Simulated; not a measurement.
All numbers below come from DFT PBE, scalar-relativistic, plane waves, PAW. Settings: cutoff 420 eV, Γ-centred meshes spaced at most about 0.3 Å⁻¹, and about 0.25 Å⁻¹ or finer for metals (2π included), Gaussian smearing. No spin polarisation.

These are static total energies at zero pressure.

**Question.** Order these relaxed structures of Cd3Hg2O5 by energy, lowest first, with the energy over the lowest of them.
A.

```cif
data_structure
_symmetry_space_group_name_H-M 'R-3m:H'
_symmetry_Int_Tables_number 166
_cell_length_a 3.4090
_cell_length_b 3.4090
_cell_length_c 42.0087
_cell_angle_alpha 90.000
_cell_angle_beta 90.000
_cell_angle_gamma 120.000
_cell_volume 422.79
loop_
_atom_site_label
_atom_site_type_symbol
_atom_site_symmetry_multiplicity
_atom_site_Wyckoff_symbol
_atom_site_fract_x
_atom_site_fract_y
_atom_site_fract_z
_atom_site_occupancy
Cd1 Cd 6 c 0.66667 0.33333 0.73151 1
Cd2 Cd 3 a 0.00000 0.00000 0.00000 1
Hg1 Hg 6 c 0.33333 0.66667 0.86807 1
O1 O 6 c 0.00000 0.00000 0.69902 1
O2 O 6 c 0.00000 0.00000 0.90361 1
O3 O 3 b 0.66667 0.33333 0.83333 1
```

B.

```cif
data_structure
_symmetry_space_group_name_H-M 'C2'
_symmetry_Int_Tables_number 5
_cell_length_a 5.9948
_cell_length_b 3.4643
_cell_length_c 14.7933
_cell_angle_alpha 90.000
_cell_angle_beta 98.263
_cell_angle_gamma 90.000
_cell_volume 304.04
loop_
_atom_site_label
_atom_site_type_symbol
_atom_site_symmetry_multiplicity
_atom_site_Wyckoff_symbol
_atom_site_fract_x
_atom_site_fract_y
_atom_site_fract_z
_atom_site_occupancy
Cd1 Cd 4 c 0.23135 0.69356 0.68322 1
Cd2 Cd 2 b 0.50000 0.69484 0.50000 1
Hg1 Hg 4 c 0.94544 0.94051 0.11149 1
O1 O 4 c 0.86728 0.69625 0.59145 1
O2 O 4 c 0.41012 0.68189 0.23319 1
O3 O 2 a 0.00000 0.63073 0.00000 1
```

C.

```cif
data_structure
_symmetry_space_group_name_H-M 'C2/m'
_symmetry_Int_Tables_number 12
_cell_length_a 6.0869
_cell_length_b 3.5156
_cell_length_c 15.2464
_cell_angle_alpha 90.000
_cell_angle_beta 90.310
_cell_angle_gamma 90.000
_cell_volume 326.26
loop_
_atom_site_label
_atom_site_type_symbol
_atom_site_symmetry_multiplicity
_atom_site_Wyckoff_symbol
_atom_site_fract_x
_atom_site_fract_y
_atom_site_fract_z
_atom_site_occupancy
Cd1 Cd 4 i 0.83442 0.00000 0.58707 1
Cd2 Cd 2 b 0.50000 0.00000 0.00000 1
Hg1 Hg 4 i 0.83278 0.00000 0.20672 1
O1 O 2 d 0.50000 0.00000 0.50000 1
O2 O 4 i 0.83121 0.00000 0.33755 1
O3 O 4 i 0.83427 0.00000 0.07601 1
```

**Answer.** C (0 meV/atom), B (37 meV/atom), A (109 meV/atom). Forms: C C2/m; B C2; A R-3m. Counting O atoms around Cd and Hg (those within 1.25 times the shortest such distance or 1.15 times the sum of covalent radii, 1.27 where that leaves under three; the shortest distance is added where it exceeds 1.18 times the sum of covalent radii): C has Cd 6, Hg 2; B has Cd 6, Hg 2; A has Cd 6, Hg 6 from 2.5 Å. All come from invented guesses. Shaken at random and relaxed again, C came back.

These runs have no spin–orbit coupling, which can matter for Hg. Cells without such a test can be saddle points. Some candidate types were left out of the draw beforehand, so a known form may be missing.
